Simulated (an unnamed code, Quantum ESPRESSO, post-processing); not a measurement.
# K(100), 5 layers against a metal electrode, part 3 of 5

Aim: potential against charge for K(100), 5 layers facing a metal electrode, and the capacitance that follows.

Quantum ESPRESSO 7.5; plane-wave DFT, PBEsol, GBRV ultrasoft pseudopotentials; geometry by the unnamed code with PAW datasets.

So far. Step 3 (Ground state: charge -0.0821 e): Gauss's law asks for a slope of 180.95 q/A = -0.543 eV/Å in the gap; the run gives -0.530. Step 4 (Ground state: charge -0.041 e): The electrode's potential over the Fermi level goes from 0.701 to 1.374 eV, the far face's from 2.288 to 2.251 eV.

## 5. Self-consistent run

File q2.in:

```
&control
  prefix = 'q2'
  outdir = './out'
  pseudo_dir = './pseudo'
  calculation = 'scf'
  tprnfor = .true.
/
&system
  ibrav = 0
  nat = 5
  ntyp = 1
  ecutwfc = 40
  ecutrho = 200
  occupations = 'smearing'
  smearing = 'mv'
  degauss = 0.02
  assume_isolated = 'esm'
  esm_bc = 'bc3'
  tot_charge = 0.0
/
&electrons
  conv_thr = 1e-08
  mixing_beta = 0.4
  electron_maxstep = 120
  mixing_mode = 'local-TF'
  startingpot = 'file'
/
ATOMIC_SPECIES
  K   39.0983  k_pbesol_v1.4.uspp.F.UPF
CELL_PARAMETERS angstrom
  5.23000000000000 0.00000000000000 0.00000000000000
  0.00000000000000 5.23000000000000 0.00000000000000
  0.00000000000000 0.00000000000000 25.46000000000000
ATOMIC_POSITIONS crystal
  K   0.000000000000 0.000000000000 -0.146794524654
  K   0.500000000000 0.500000000000 -0.044084391054
  K   0.000000000000 0.000000000000 0.058625742446
  K   0.500000000000 0.500000000000 0.158032341725
  K   0.000000000000 0.000000000000 0.264626417819
K_POINTS automatic
  4 4 1 0 0 0
```

The run is started by

```bash
$ cp -r out/q1.save out/q2.save
$ OMP_NUM_THREADS=1 mpirun -n 4 pw.x -nk 1 -in q2.in > q2.out
```

The log of the run:

```text
[banner, memory and clock lines left out]
Program PWSCF v.7.5 starts
[...]
Message from routine setup:
[...]
number of electrons       =        45.00
     number of Kohn-Sham states=           28
     kinetic-energy cutoff     =      40.0000  Ry
     charge density cutoff     =     200.0000  Ry
[...]
number of k points=     6  Marzari-Vanderbilt smearing, width (Ry)=  0.0200
[...]
Dense  grid:   224533 G-vectors     FFT dimensions: (  45,  45, 225)
[...]
The initial density is read from file :
[...]
negative rho (up, down):  7.295E-07 0.000E+00
     Starting wfcs are   40 randomized atomic wfcs
[...]
negative rho (up, down):  6.439E-04 0.000E+00
[...]
estimated scf accuracy    <       0.94676516 Ry
[...]
negative rho (up, down):  7.208E-04 0.000E+00
[...]
estimated scf accuracy    <       0.38385443 Ry
[...]
negative rho (up, down):  3.979E-07 0.000E+00
[...]
estimated scf accuracy    <       0.06731436 Ry
[...]
estimated scf accuracy    <       0.02226488 Ry
[...]
estimated scf accuracy    <       0.00370869 Ry
[...]
estimated scf accuracy    <       0.00250238 Ry
[...]
estimated scf accuracy    <       0.00200348 Ry
[...]
estimated scf accuracy    <       0.00220109 Ry
[...]
estimated scf accuracy    <       0.00150241 Ry
[...]
estimated scf accuracy    <       0.00019409 Ry
[...]
estimated scf accuracy    <       0.00027074 Ry
[...]
estimated scf accuracy    <       0.00021404 Ry
[...]
estimated scf accuracy    <       0.00012593 Ry
[...]
negative rho (up, down):  2.667E-06 0.000E+00
[...]
estimated scf accuracy    <       0.00002294 Ry
[...]
estimated scf accuracy    <       0.00002847 Ry
[...]
negative rho (up, down):  1.460E-06 0.000E+00
[...]
estimated scf accuracy    <       0.00000680 Ry
[...]
negative rho (up, down):  2.785E-07 0.000E+00
[...]
estimated scf accuracy    <       0.00000406 Ry
[...]
negative rho (up, down):  2.570E-06 0.000E+00
[...]
estimated scf accuracy    <       0.00000041 Ry
[...]
negative rho (up, down):  3.718E-06 0.000E+00
[...]
estimated scf accuracy    <       0.00000152 Ry
[...]
negative rho (up, down):  3.400E-06 0.000E+00
[...]
estimated scf accuracy    <       0.00000173 Ry
[...]
negative rho (up, down):  2.049E-06 0.000E+00
[...]
estimated scf accuracy    <       0.00000040 Ry
[...]
negative rho (up, down):  3.410E-06 0.000E+00
[...]
estimated scf accuracy    <       0.00000005 Ry
[...]
negative rho (up, down):  3.079E-06 0.000E+00
[...]
estimated scf accuracy    <       0.00000002 Ry
[...]
negative rho (up, down):  3.189E-06 0.000E+00
[...]
estimated scf accuracy    <       0.00000001 Ry
[...]
negative rho (up, down):  3.768E-06 0.000E+00
[...]
the Fermi energy is    -2.2312 ev
!    total energy              =    -284.56338617 Ry
     estimated scf accuracy    <          8.1E-09 Ry
     smearing contrib. (-TS)   =      -0.00211015 Ry
     internal energy E=F+TS    =    -284.56127602 Ry
[...]
one-electron contribution =   -9156.20571395 Ry
     hartree contribution      =    4573.01545639 Ry
     xc contribution           =     -44.12319406 Ry
     ewald contribution        =    4342.75217560 Ry
     convergence has been achieved in  25 iterations
     negative rho (up, down):  3.768E-06 0.000E+00
[...]
Total force =     0.002200     Total SCF correction =     0.000223
[...]
```

This step gave:

| Property | Result |
| --- | --- |
| Fermi energy | -2.231 eV |
| vacuum line at the lower end of the cell, over the Fermi level | 2.241 eV |
| slope of the potential above | 0.002087 eV/Å |
| vacuum line at the upper end of the cell, over the Fermi level | 2.232 eV |

The run needed 25 iterations to bring the estimated error under 1e-08 Ry.

The electrode's potential over the Fermi level goes from 1.374 to 2.232 eV, the far face's from 2.251 to 2.241 eV.

## 6. Self-consistent run: charge 0.041 e

q3.in, as its differences from the input of step 5:

```diff
@@ -1,3 +1,3 @@
 &control
-  prefix = 'q2'
+  prefix = 'q3'
   outdir = './out'
@@ -18,3 +18,3 @@
   esm_bc = 'bc3'
-  tot_charge = 0.0
+  tot_charge = 0.041
 /
```

The run is started by

```bash
$ cp -r out/q2.save out/q3.save
$ OMP_NUM_THREADS=1 mpirun -n 4 pw.x -nk 1 -in q3.in > q3.out
```

The log of the run:

```text
[banner, memory and clock lines left out]
Program PWSCF v.7.5 starts
[...]
Message from routine setup:
[...]
number of electrons       =        44.96
     number of Kohn-Sham states=           27
     kinetic-energy cutoff     =      40.0000  Ry
     charge density cutoff     =     200.0000  Ry
[...]
number of k points=     6  Marzari-Vanderbilt smearing, width (Ry)=  0.0200
[...]
Dense  grid:   224533 G-vectors     FFT dimensions: (  45,  45, 225)
[...]
The initial density is read from file :
[...]
negative rho (up, down):  3.764E-06 0.000E+00
     Starting wfcs are   40 randomized atomic wfcs
[...]
negative rho (up, down):  7.365E-04 0.000E+00
[...]
estimated scf accuracy    <       0.90309065 Ry
[...]
negative rho (up, down):  1.458E-03 0.000E+00
[...]
estimated scf accuracy    <       0.37942169 Ry
[...]
negative rho (up, down):  1.053E-05 0.000E+00
[...]
estimated scf accuracy    <       0.05915149 Ry
[...]
estimated scf accuracy    <       0.02115249 Ry
[...]
estimated scf accuracy    <       0.00351970 Ry
[...]
estimated scf accuracy    <       0.00252734 Ry
[...]
estimated scf accuracy    <       0.00216531 Ry
[...]
estimated scf accuracy    <       0.00091814 Ry
[...]
estimated scf accuracy    <       0.00164304 Ry
[...]
estimated scf accuracy    <       0.00007042 Ry
[...]
estimated scf accuracy    <       0.00032065 Ry
[...]
estimated scf accuracy    <       0.00041899 Ry
[...]
negative rho (up, down):  1.096E-06 0.000E+00
[...]
estimated scf accuracy    <       0.00006355 Ry
[...]
negative rho (up, down):  8.146E-07 0.000E+00
[...]
estimated scf accuracy    <       0.00006393 Ry
[...]
negative rho (up, down):  4.077E-07 0.000E+00
[...]
estimated scf accuracy    <       0.00008425 Ry
[...]
negative rho (up, down):  3.243E-08 0.000E+00
[...]
estimated scf accuracy    <       0.00006226 Ry
[...]
negative rho (up, down):  5.267E-08 0.000E+00
[...]
estimated scf accuracy    <       0.00001174 Ry
[...]
negative rho (up, down):  1.492E-07 0.000E+00
[...]
estimated scf accuracy    <       0.00000436 Ry
[...]
negative rho (up, down):  2.438E-06 0.000E+00
[...]
estimated scf accuracy    <       0.00000240 Ry
[...]
negative rho (up, down):  1.184E-05 0.000E+00
[...]
estimated scf accuracy    <       0.00000064 Ry
[...]
negative rho (up, down):  1.036E-05 0.000E+00
[...]
estimated scf accuracy    <       0.00000035 Ry
[...]
negative rho (up, down):  8.060E-06 0.000E+00
[...]
estimated scf accuracy    <       0.00000020 Ry
[...]
negative rho (up, down):  6.515E-06 0.000E+00
[...]
estimated scf accuracy    <       0.00000011 Ry
[...]
negative rho (up, down):  6.633E-06 0.000E+00
[...]
estimated scf accuracy    <       0.00000007 Ry
[...]
negative rho (up, down):  9.383E-06 0.000E+00
[...]
estimated scf accuracy    <       0.00000004 Ry
[...]
negative rho (up, down):  1.102E-05 0.000E+00
[...]
estimated scf accuracy    <       0.00000002 Ry
[...]
negative rho (up, down):  1.112E-05 0.000E+00
[...]
estimated scf accuracy    <       0.00000001 Ry
[...]
negative rho (up, down):  1.086E-05 0.000E+00
[...]
the Fermi energy is    -3.2204 ev
!    total energy              =    -284.55329105 Ry
     estimated scf accuracy    <          6.2E-09 Ry
     smearing contrib. (-TS)   =      -0.00208830 Ry
     internal energy E=F+TS    =    -284.55120275 Ry
[...]
one-electron contribution =   -9152.91756756 Ry
     hartree contribution      =    4569.72941313 Ry
     xc contribution           =     -44.11522392 Ry
     ewald contribution        =    4342.75217560 Ry
     convergence has been achieved in  28 iterations
     negative rho (up, down):  1.086E-05 0.000E+00
[...]
Total force =     0.002199     Total SCF correction =     0.000213
[...]
```

Numbers from this step:

| Property | Result |
| --- | --- |
| Fermi energy | -3.220 eV |
| vacuum line at the lower end of the cell, over the Fermi level | 2.240 eV |
| slope of the potential above | 0.2726 eV/Å |
| vacuum line at the upper end of the cell, over the Fermi level | 3.221 eV |

The electrode's potential over the Fermi level goes from 2.232 to 3.221 eV, the far face's from 2.241 to 2.240 eV.

## 7. Self-consistent run: charge 0.0821 e

q4.in, as its differences from the input of step 6:

```diff
@@ -1,3 +1,3 @@
 &control
-  prefix = 'q3'
+  prefix = 'q4'
   outdir = './out'
@@ -18,3 +18,3 @@
   esm_bc = 'bc3'
-  tot_charge = 0.041
+  tot_charge = 0.0821
 /
```

The run is started by

```bash
$ cp -r out/q3.save out/q4.save
$ OMP_NUM_THREADS=1 mpirun -n 4 pw.x -nk 1 -in q4.in > q4.out
```

The log of the run:

```text
[banner, memory and clock lines left out]
Program PWSCF v.7.5 starts
[...]
Message from routine setup:
[...]
number of electrons       =        44.92
     number of Kohn-Sham states=           27
     kinetic-energy cutoff     =      40.0000  Ry
     charge density cutoff     =     200.0000  Ry
[...]
number of k points=     6  Marzari-Vanderbilt smearing, width (Ry)=  0.0200
[...]
Dense  grid:   224533 G-vectors     FFT dimensions: (  45,  45, 225)
[...]
The initial density is read from file :
[...]
negative rho (up, down):  1.085E-05 0.000E+00
     Starting wfcs are   40 randomized atomic wfcs
[...]
negative rho (up, down):  7.661E-04 0.000E+00
[...]
estimated scf accuracy    <       0.87212360 Ry
[...]
negative rho (up, down):  1.604E-03 0.000E+00
[...]
estimated scf accuracy    <       0.37076378 Ry
[...]
negative rho (up, down):  3.195E-05 0.000E+00
[...]
estimated scf accuracy    <       0.05293544 Ry
[...]
estimated scf accuracy    <       0.01949766 Ry
[...]
estimated scf accuracy    <       0.00290102 Ry
[...]
estimated scf accuracy    <       0.00212176 Ry
[...]
estimated scf accuracy    <       0.00120391 Ry
[...]
estimated scf accuracy    <       0.00062154 Ry
[...]
estimated scf accuracy    <       0.00134908 Ry
[...]
estimated scf accuracy    <       0.00060791 Ry
[...]
estimated scf accuracy    <       0.00008310 Ry
[...]
estimated scf accuracy    <       0.00010024 Ry
[...]
negative rho (up, down):  1.455E-07 0.000E+00
[...]
estimated scf accuracy    <       0.00005923 Ry
[...]
negative rho (up, down):  2.044E-07 0.000E+00
[...]
estimated scf accuracy    <       0.00001464 Ry
[...]
negative rho (up, down):  1.274E-06 0.000E+00
[...]
estimated scf accuracy    <       0.00000261 Ry
[...]
negative rho (up, down):  7.328E-07 0.000E+00
[...]
estimated scf accuracy    <       0.00000231 Ry
[...]
negative rho (up, down):  9.976E-06 0.000E+00
[...]
estimated scf accuracy    <       0.00000148 Ry
[...]
negative rho (up, down):  1.561E-05 0.000E+00
[...]
estimated scf accuracy    <       0.00000068 Ry
[...]
negative rho (up, down):  1.339E-05 0.000E+00
[...]
estimated scf accuracy    <       0.00000015 Ry
[...]
negative rho (up, down):  1.555E-05 0.000E+00
[...]
estimated scf accuracy    <       0.00000005 Ry
[...]
negative rho (up, down):  1.955E-05 0.000E+00
[...]
estimated scf accuracy    <       0.00000004 Ry
[...]
negative rho (up, down):  2.095E-05 0.000E+00
[...]
estimated scf accuracy    <       0.00000002 Ry
[...]
negative rho (up, down):  2.046E-05 0.000E+00
[...]
estimated scf accuracy    <       0.00000002 Ry
[...]
negative rho (up, down):  2.047E-05 0.000E+00
[...]
the Fermi energy is    -4.3153 ev
!    total energy              =    -284.54121553 Ry
     estimated scf accuracy    <          5.3E-09 Ry
     smearing contrib. (-TS)   =      -0.00207695 Ry
     internal energy E=F+TS    =    -284.53913858 Ry
[...]
one-electron contribution =   -9149.28374353 Ry
     hartree contribution      =    4566.09900524 Ry
     xc contribution           =     -44.10657588 Ry
     ewald contribution        =    4342.75217560 Ry
     convergence has been achieved in  24 iterations
     negative rho (up, down):  2.047E-05 0.000E+00
[...]
Total force =     0.002293     Total SCF correction =     0.000207
[...]
```

This step gave:

```
Fermi energy                                                   : -4.315 eV
slope of the potential above                                   : 0.5446 eV/Å
vacuum line at the upper end of the cell, over the Fermi level : 4.316 eV
```

The electrode's potential over the Fermi level goes from 3.221 to 4.316 eV, the far face's from 2.240 to 2.240 eV.

## 8. SCF with pw.x: charge 0.1641 e

q5.in, as its differences from the input of step 7:

```diff
@@ -1,3 +1,3 @@
 &control
-  prefix = 'q4'
+  prefix = 'q5'
   outdir = './out'
@@ -18,3 +18,3 @@
   esm_bc = 'bc3'
-  tot_charge = 0.0821
+  tot_charge = 0.1641
 /
```

The run is started by

```bash
$ cp -r out/q4.save out/q5.save
$ OMP_NUM_THREADS=1 mpirun -n 4 pw.x -nk 1 -in q5.in > q5.out
```

The log of the run:

```text
[banner, memory and clock lines left out]
Program PWSCF v.7.5 starts
[...]
Message from routine setup:
[...]
number of electrons       =        44.84
     number of Kohn-Sham states=           27
     kinetic-energy cutoff     =      40.0000  Ry
     charge density cutoff     =     200.0000  Ry
[...]
number of k points=     6  Marzari-Vanderbilt smearing, width (Ry)=  0.0200
[...]
Dense  grid:   224533 G-vectors     FFT dimensions: (  45,  45, 225)
[...]
The initial density is read from file :
[...]
negative rho (up, down):  2.043E-05 0.000E+00
     Starting wfcs are   40 randomized atomic wfcs
[...]
negative rho (up, down):  3.922E-03 0.000E+00
[...]
estimated scf accuracy    <       1.93459453 Ry
[...]
negative rho (up, down):  1.147E-02 0.000E+00
[...]
estimated scf accuracy    <       1.11760061 Ry
[...]
negative rho (up, down):  1.973E-03 0.000E+00
[...]
estimated scf accuracy    <       0.21061947 Ry
[...]
negative rho (up, down):  5.223E-06 0.000E+00
[...]
estimated scf accuracy    <       0.11370713 Ry
[...]
negative rho (up, down):  3.232E-07 0.000E+00
[...]
estimated scf accuracy    <       0.24444458 Ry
[...]
estimated scf accuracy    <       0.01443519 Ry
[...]
estimated scf accuracy    <       0.05530526 Ry
[...]
estimated scf accuracy    <       0.15670018 Ry
[...]
estimated scf accuracy    <       0.02356732 Ry
[...]
estimated scf accuracy    <       0.01198630 Ry
[...]
negative rho (up, down):  1.108E-07 0.000E+00
[...]
estimated scf accuracy    <       0.03026997 Ry
[...]
estimated scf accuracy    <       0.00867431 Ry
[...]
estimated scf accuracy    <       0.00524629 Ry
[...]
negative rho (up, down):  3.466E-05 0.000E+00
[...]
estimated scf accuracy    <       0.00500714 Ry
[...]
negative rho (up, down):  3.005E-03 0.000E+00
[...]
estimated scf accuracy    <       0.00448749 Ry
[...]
negative rho (up, down):  1.661E-03 0.000E+00
[...]
estimated scf accuracy    <       0.00011485 Ry
[...]
negative rho (up, down):  1.930E-03 0.000E+00
[...]
estimated scf accuracy    <       0.00059972 Ry
[...]
negative rho (up, down):  1.760E-03 0.000E+00
[...]
estimated scf accuracy    <       0.00091995 Ry
[...]
negative rho (up, down):  1.902E-03 0.000E+00
[...]
estimated scf accuracy    <       0.00070018 Ry
[...]
negative rho (up, down):  6.671E-04 0.000E+00
[...]
estimated scf accuracy    <       0.00066196 Ry
[...]
negative rho (up, down):  2.190E-04 0.000E+00
[...]
estimated scf accuracy    <       0.00051655 Ry
[...]
negative rho (up, down):  2.677E-04 0.000E+00
[...]
estimated scf accuracy    <       0.00043017 Ry
[...]
negative rho (up, down):  2.817E-04 0.000E+00
[...]
estimated scf accuracy    <       0.00039732 Ry
[...]
negative rho (up, down):  2.582E-04 0.000E+00
[...]
estimated scf accuracy    <       0.00037022 Ry
[...]
negative rho (up, down):  1.014E-05 0.000E+00
[...]
estimated scf accuracy    <       0.00036502 Ry
[...]
negative rho (up, down):  1.929E-06 0.000E+00
[...]
estimated scf accuracy    <       0.00008118 Ry
[...]
negative rho (up, down):  1.075E-06 0.000E+00
[...]
estimated scf accuracy    <       0.00004004 Ry
[...]
negative rho (up, down):  9.435E-07 0.000E+00
[...]
estimated scf accuracy    <       0.00002284 Ry
[...]
negative rho (up, down):  2.197E-06 0.000E+00
[...]
estimated scf accuracy    <       0.00002026 Ry
[...]
negative rho (up, down):  3.171E-05 0.000E+00
[...]
estimated scf accuracy    <       0.00001639 Ry
[...]
negative rho (up, down):  1.799E-05 0.000E+00
[...]
estimated scf accuracy    <       0.00000618 Ry
[...]
negative rho (up, down):  2.175E-05 0.000E+00
[...]
estimated scf accuracy    <       0.00000386 Ry
[...]
negative rho (up, down):  3.942E-05 0.000E+00
[...]
estimated scf accuracy    <       0.00000110 Ry
[...]
negative rho (up, down):  3.593E-05 0.000E+00
[...]
estimated scf accuracy    <       0.00000045 Ry
[...]
negative rho (up, down):  4.334E-05 0.000E+00
[...]
estimated scf accuracy    <       0.00000014 Ry
[...]
negative rho (up, down):  4.068E-05 0.000E+00
[...]
estimated scf accuracy    <       0.00000006 Ry
[...]
negative rho (up, down):  4.008E-05 0.000E+00
[...]
estimated scf accuracy    <       0.00000004 Ry
[...]
negative rho (up, down):  3.973E-05 0.000E+00
[...]
estimated scf accuracy    <       0.00000002 Ry
[...]
negative rho (up, down):  4.094E-05 0.000E+00
[...]
estimated scf accuracy    <       0.00000001 Ry
[...]
negative rho (up, down):  4.052E-05 0.000E+00
[...]
the Fermi energy is    -6.7325 ev
!    total energy              =    -284.50767573 Ry
     estimated scf accuracy    <          2.3E-09 Ry
     smearing contrib. (-TS)   =      -0.00208433 Ry
     internal energy E=F+TS    =    -284.50559140 Ry
[...]
one-electron contribution =   -9141.28348143 Ry
     hartree contribution      =    4558.11327749 Ry
     xc contribution           =     -44.08756305 Ry
     ewald contribution        =    4342.75217560 Ry
     convergence has been achieved in  40 iterations
     negative rho (up, down):  4.052E-05 0.000E+00
[...]
Total force =     0.004207     Total SCF correction =     0.000099
[...]
```

Numbers from this step:

| Quantity | Value |
| --- | --- |
| Fermi energy | -6.732 eV |
| vacuum line at the lower end of the cell, over the Fermi level | 2.249 eV |
| slope of the potential above | 1.088 eV/Å |
| vacuum line at the upper end of the cell, over the Fermi level | 6.734 eV |

The electrode's potential over the Fermi level goes from 4.316 to 6.734 eV, the far face's from 2.240 to 2.249 eV.

Gauss's law asks for a slope of 180.95 q/A = 1.086 eV/Å in the gap; the run gives 1.088.

Each curve counts from the Fermi level of its own run.

The potential energy (potential at -0.0821 e) oscillates, so the rows of the table below give means over windows of 2.6 Å about each position, cut where the curve ends. Its maxima inside the range that stand out by 2 % of the span (Å: eV): -2.4: 0.980, 0.2: 1.08, 2.7: 0.963, 5.3: 1.09, 9.3: 2.09. Its minima: -3.7: -4.90, -1.1: -4.66, 1.5: -4.55, 4.1: -4.63, 6.8: -4.81.

The runs together. Table of potential energy by z; means over each step:

```csv
z (Å),potential at -0.0821 e (eV),potential at -0.041 e (eV),potential at 0 e (eV),potential at 0.041 e (eV),potential at 0.0821 e (eV),potential at 0.1641 e (eV)
-11.37,2.28,2.25,2.24,2.24,2.24,2.25
-8.77,2.25,2.24,2.23,2.23,2.23,2.24
-6.17,1.94,1.93,1.93,1.94,1.94,1.95
-3.57,-1.25,-1.26,-1.26,-1.25,-1.26,-1.26
-0.97,-1.10,-1.10,-1.10,-1.10,-1.10,-1.10
1.63,-1.06,-1.06,-1.06,-1.06,-1.06,-1.06
4.23,-1.11,-1.11,-1.11,-1.10,-1.10,-1.09
6.83,-1.16,-1.18,-1.20,-1.23,-1.26,-1.30
9.43,1.94,1.94,2.02,2.19,2.43,3.11
12.03,1.24,1.64,2.23,2.94,3.75,5.61
```

## 9. Potential against charge, and the capacitance

Read from the output:

* mean capacitance (straight-line fit): 2.348 μF/cm²
* effective gap ε₀/C: 3.772 Å

The electrode's potential less the Fermi level by charge of the slab:

```csv
charge of the slab (1e13 e/cm²),electrode's potential less the Fermi level (eV)
-3.00,0.701
-1.50,1.37
0.00,2.23
1.50,3.22
3.00,4.32
6.00,6.73
```

Table of differential capacitance by charge of the slab:

```csv
charge of the slab (1e13 e/cm²),differential capacitance (μF/cm²)
-2.25,3.58
-0.75,2.80
0.75,2.43
2.25,2.20
4.50,1.99
```

[end of part 3 of 5]

[Logs are printed without paths, hosts, clocks, repeated set-up lines and the standing remarks that a program may print on its own settings, such as how far it seeks lower states.]

[Hosts, paths, dates, database ids (printed as entryN), source tags and the programs' standing remarks are cut or masked in the printed files.]

[Maps of the electrostatic potential energy from the unnamed code leave out the sawtooth potential of an applied field or a dipole correction, so their vacuum need not be flat; planar profiles and work functions include it.]
